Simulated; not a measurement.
Method: DFT PBE, scalar-relativistic, plane waves, PAW. Cutoff 420 eV, Γ-centred meshes of about 0.25 Å⁻¹ or finer for metals and 0.3 Å⁻¹ for insulators (2π included), Gaussian smearing. No spin polarisation.

This relaxed Sc2AlN2 cell comes from a structure search over trial cells.

```
CELL_PARAMETERS angstrom
-1.60194 1.60194 6.09576
1.60194 -1.60194 6.09576
1.60194 1.60194 -6.09576
ATOMIC_POSITIONS crystal
Sc 0.66076 0.66076 0.00000
Sc 0.33924 0.33924 0.00000
Al 0.00000 0.00000 0.00000
N 0.83959 0.83959 0.00000
N 0.16041 0.16041 0.00000
```

Question: Is it a true minimum?

Answer: As far as tested, yes. The phonons at Γ show no imaginary mode. (Phonon run: 14×14×14 k mesh, Gaussian smearing of 0.10 eV.) After random moves of the atoms it relaxes back. Other q points weren't tested. The optical modes at Γ run from 225 to 567 cm⁻¹. Sc has 5 N at 2.18–2.27 Å and 4 Al at 3.00 Å; around Al lie 2 N at 1.96 Å and 8 Sc at 3.00 Å; N has 1 Al at 1.96 Å and 5 Sc at 2.18–2.27 Å.

Phonons of metals hang on the k mesh and the smearing.

Wall-clock times, where recorded: PBE cell relaxation (5 atoms), 1.7 min on one thread; PBE phonon run, 3.9 min on 3 threads. They ran on Intel Xeon at 2.7 GHz. Each time covers all that its run computed. The hosts were shared, and the program was a development build.
